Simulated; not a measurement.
Input and command of a calculation (plane waves; scalar-relativistic PAW potentials unless the input names others):

```yaml
crystal:
  lattice:
    - [5.5454, 0.0, 0.0]
    - [0.0, 5.5454, 0.0]
    - [0.0, 0.0, 5.5454]
  atoms:
    - { symbol: Rb, position: [0.0, 0.0, 0.0] }
    - { symbol: Sn, position: [0.5, 0.5, 0.5] }
    - { symbol: Cl, position: [0.5, 0.5, 0.0] }
    - { symbol: Cl, position: [0.5, 0.0, 0.5] }
    - { symbol: Cl, position: [0.0, 0.5, 0.5] }
kpoints:
  mp_grid: { grid: [6, 6, 6] }
hamiltonian:
  xc: r2scan
  dispersion: d3bj
scf:
  occupations: { method: gaussian, width: 0.02 }
output:
  forces: true
  eigenvalues: true
  stress: true
```

```bash
dft run input.yaml --threads 2 --pin off --max-ram 5120MiB --backend cpu --events-out ev --progress --plain --runs-dir out
```

Abridged log:
```
Warning: the engine holds no damping parameters fitted to this dispersion correction and functional, so the run takes those fitted to r2scan beside the three-body term, which d3bj leaves out (hamiltonian.dispersion, under Limitations)
Basis set: ecut = 500 eV, 4385 PW (Γ), exchange–correlation on 180×180×180 points (64 copies of the dense FFT grid, shifted against one another)
Bands: 27, of which v1, the nominal top of the filled ones, is band 22 counted from 1 (21 counted from 0)
Symmetry: 48 space group operations
k-points: 20 of 216
SCF iter   1: F=—  HF=-12575.440896 eV  |F-HF|=—  |Δ(HF+E_count)|=         —  Δρ=4.17e-3  dr2=1.96e-2  dr2_τ=4.54e-3  ethr=1.77e-3  ⟨swp⟩=7.6  Hψ=2773  notcnv=0
SCF iter   2: F=—  HF=-12575.472983 eV  |F-HF|=—  |Δ(HF+E_count)|=   3.21e-2  Δρ=2.20e-3  dr2=7.53e-3  dr2_τ=1.71e-4  ethr=4.45e-5  ⟨swp⟩=3.0  Hψ=1237  notcnv=0  defer=20
SCF iter   3: F=—  HF=-12575.472098 eV  |F-HF|=—  |Δ(HF+E_count)|=   8.85e-4  Δρ=4.99e-4  dr2=4.59e-4  dr2_τ=7.07e-5  ethr=1.71e-5  ⟨swp⟩=3.0  Hψ=857  notcnv=0  defer=20
SCF iter   4: F=—  HF=-12575.471998 eV  |F-HF|=—  |Δ(HF+E_count)|=   1.01e-4  Δρ=1.31e-4  dr2=4.01e-5  dr2_τ=8.15e-7  ethr=1.04e-6  ⟨swp⟩=2.0  Hψ=921  notcnv=0  defer=20
SCF iter   5: F=—  HF=-12575.471961 eV  |F-HF|=—  |Δ(HF+E_count)|=   3.70e-5  Δρ=3.94e-5  dr2=4.70e-6  dr2_τ=1.96e-7  ethr=9.10e-8  ⟨swp⟩=2.0  Hψ=962  notcnv=0  defer=20
SCF iter   6: F=—  HF=-12575.471961 eV  |F-HF|=—  |Δ(HF+E_count)|=   4.71e-8  Δρ=6.86e-6  dr2=1.22e-7  dr2_τ=2.47e-8  ethr=1.07e-8  ⟨swp⟩=2.1  Hψ=906  notcnv=0  defer=20
SCF iter   7: F=-12575.471961 eV  HF=-12575.471961 eV  |F-HF|=8.29e-9  |Δ(HF+E_count)|=   9.51e-8  Δρ=2.06e-6  dr2=6.40e-9  dr2_τ=3.27e-10  ethr=2.27e-10  ⟨swp⟩=11.1  Hψ=2680  notcnv=0
SCF 1 converged in 7 iterations: F = -12575.471961 eV  dr2 = 6.40e-9
SCF converged after 7 iterations
Free energy (F): -12575.471961 eV
Harris-Foulkes:  -12575.471961 eV  (|F-HF|=8.29e-9)
Internal energy: -12575.471961 eV  (E = F + TS)
E sigma→0 (E₀):  -12575.471961 eV
Fermi energy:    4.956917 eV
  E_disp       = -0.438532  (pairwise vdW)
--- Forces (eV/Å), atoms counted from 1 ---
  atom   1  Rb     0.00000000     0.00000000     0.00000000
  atom   2  Sn     0.00000000     0.00000000     0.00000000
  atom   3  Cl     0.00000000     0.00000000     0.00000000
  atom   4  Cl     0.00000000     0.00000000     0.00000000
  atom   5  Cl     0.00000000     0.00000000     0.00000000
--- Stress (GPa, compression-positive) ---
       -0.473624       0.000000       0.000000
        0.000000      -0.473624       0.000000
        0.000000       0.000000      -0.473624
  P = ⅓ Tr σ = -0.4736 GPa (-4.736 kbar)
```

Apart from outputs and empty bands, the input differs from a reference run on usual settings in hamiltonian.xc: "pbe" → "r2scan"; basis.ecutwfc: 420 → not typed. The reference, at the same geometry (not necessarily relaxed), gave pressure -0.15 GPa, largest force 0.000 eV/Å, gap on the mesh 0.79 eV. This run converged in 7 SCF iterations (reference: 6) with a total energy on another zero, pressure -0.47 GPa, largest force 0.000 eV/Å, gap on the mesh 0.96 eV.

Time: 5.2 s on 2 threads of Intel(R) Xeon(R) 6975P-C (Granite Rapids), on a shared host, peak memory 0.91 GiB.